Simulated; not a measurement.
# LaMg: pressure and energy above given cell against volume ratio

Plane-wave density functional theory, PAW datasets, Gaussian smearing 0.05 eV: equation of state, the given zero-pressure cell scaled in volume with shape and atoms relaxed. The results are calculated, by an electronic-structure code.

The cell before it is scaled or strained (space group Pm-3m, No. 221):
```
LaMg
1.0
      3.9543     0.0000     0.0000
      0.0000     3.9543     0.0000
      0.0000     0.0000     3.9543
La Mg
1 1
Direct
  0.00000 0.00000 0.00000
  0.50000 0.50000 0.50000
```

Settings of every row: functional r2SCAN; exact exchange fraction 0; fraction rule fixed; exchange screening 0 Å⁻¹; dispersion D3(BJ)-ATM; spin treatment none; moment partition spheres; spin axis none; wave cutoff 500 eV; k mesh 8x8x8.

Atom hubbard u: 0 on all atoms.

Limits: no spin-orbit coupling, which matters for these elements.

```
row  volume ratio  V (Å³/atom)  pressure (GPa)  energy above given cell (meV per atom)
  1          0.96       29.678            1.52                                    5.32
  2          0.98       30.296            0.72                                    1.19
  3             1       30.915               0                                       0
  4          1.02       31.533               ?                                       ?
  5          1.04       32.151           -1.25                                    5.31
```

Question: what pressure and energy above given cell should row 4 give?

Worked fit of pressure. Take u = (V_r/V)^(2/3) − 1 with V_r = 30.605 Å³ an atom, which is twice the finite (Eulerian) strain; such expansions in the strain, on which the Birch-Murnaghan equation of state is built, carry the rest volume and the bulk modulus. The shown rows have u = 0.02072, 0.00679, -0.0067, -0.03232. Least squares give pressure = 0.352 + 53.68 × u + 127.6 × u² GPa; a straight line predicts inner rows, each left out in turn, worse (root mean square 0.056 against 0.0049 GPa). All shown rows lie on it to the printed digit. The pressure vanishes at u = -0.0067, or V = 30.91 Å³ an atom, and there the bulk modulus with shape and atoms relaxed is B = −V dP/dV = (2/3)(1 + u) dP/du = 34.4 GPa. The withheld row has u = -0.01972, so the fit gives 0.352 + 53.68 × (-0.01972) + 127.6 × (-0.01972)² = -0.66 GPa.

The calculation gave -0.66 GPa. The fit meets it to the printed digit.

Worked fit of energy above given cell. Take u = (V_r/V)^(2/3) − 1 with V_r = 30.605 Å³ an atom, which is twice the finite (Eulerian) strain; such expansions in the strain, on which the Birch-Murnaghan equation of state is built, carry the rest volume and the bulk modulus. The shown rows have u = 0.02072, 0.00679, -0.0067, -0.03232. Least squares give energy above given cell = 0.247 + 87.95 × u + 7568.7 × u² meV per atom; a straight line predicts inner rows, each left out in turn, worse (root mean square 3.3 against 0.0065 meV per atom). All shown rows lie on it to the printed digit. Its lowest point lies at u = -0.0058, or V = 30.87 Å³ an atom, and the curvature there gives the bulk modulus with shape and atoms relaxed, B = (4/9)(1 + u)² E″(u)/V = 34.5 GPa. The withheld row has u = -0.01972, so the fit gives 0.247 + 87.95 × (-0.01972) + 7568.7 × (-0.01972)² = 1.46 meV per atom.

The calculation gave 1.46 meV per atom. The fit meets it to the printed digit.

Cost: 5 of the runs behind this (inputs of 2 atoms) took 1.8 to 2.1 s of wall time each (median 1.9 s), on 4 threads of Arm Neoverse V1. Launch command: `dft run input.yaml --threads 4 --pin off --max-ram 6144MiB --backend cpu --events-out ev --progress --plain --runs-dir out`. The hosts were shared, and the program was a development build.
